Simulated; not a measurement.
HgPt from its elements: all-electron against pseudopotential results

```xyz
2
Lattice="2.9733 0.0000 0.0000 0.0000 2.9733 0.0000 0.0000 0.0000 3.8824" Properties=species:S:1:pos:R:3 pbc="T T T"
Hg    0.0000    0.0000    0.0000
Pt    1.4866    1.4866    1.9412
```

The cell comes from a relaxation on PAW files under the same functional, begun from a database entry that needn't be the ground state.

Computed with an electronic-structure code; functional PBEsol, scalar-relativistic. Settings: a Γ-centred 14×14×11 k mesh, Fermi–Dirac smearing of 0.05 eV, no spin polarisation. Methods: LAPW: all electrons, basis error target 0.5 meV/atom; PAW: frozen-core files, cutoff 420 eV.

The elements are taken as Hg alpha-Hg, Pt fcc, each relaxed on PAW files under the same functional and computed by the same method as the compound; zero-point and thermal terms are left out.

Spin–orbit coupling is left out, which matters for the heavy atoms. The PAW files were made under PBE.

Give the formation energy by each method, with the residual pressure at this cell and the LAPW gap.



| method | ΔE(formation) (eV/atom) | P at this cell (GPa) | gap (eV) |
| --- | --- | --- | --- |
| LAPW | -0.031 | -0.01 | 0.00 |
| PAW | -0.032 | 0.00 | – |

Give the LAPW value for one formula unit in kJ/mol.

-0.031 eV/atom × 2 atoms × 96.485 kJ/(mol·eV) = -6.0 kJ/mol, at zero temperature and without zero-point motion.

Of two timed runs behind this (inputs of 2 atoms), the shorter needed 10 s of wall time and the longer 2.1 min, on one thread of Intel Xeon Platinum 8259CL (Skylake/Cascade Lake). Launch command: `dft run input.yaml --threads 1 --pin off --max-ram 2048MiB --backend cpu --events-out ev --progress --plain --runs-dir out`. The hosts were shared, so the times are rough. The program was a development build.
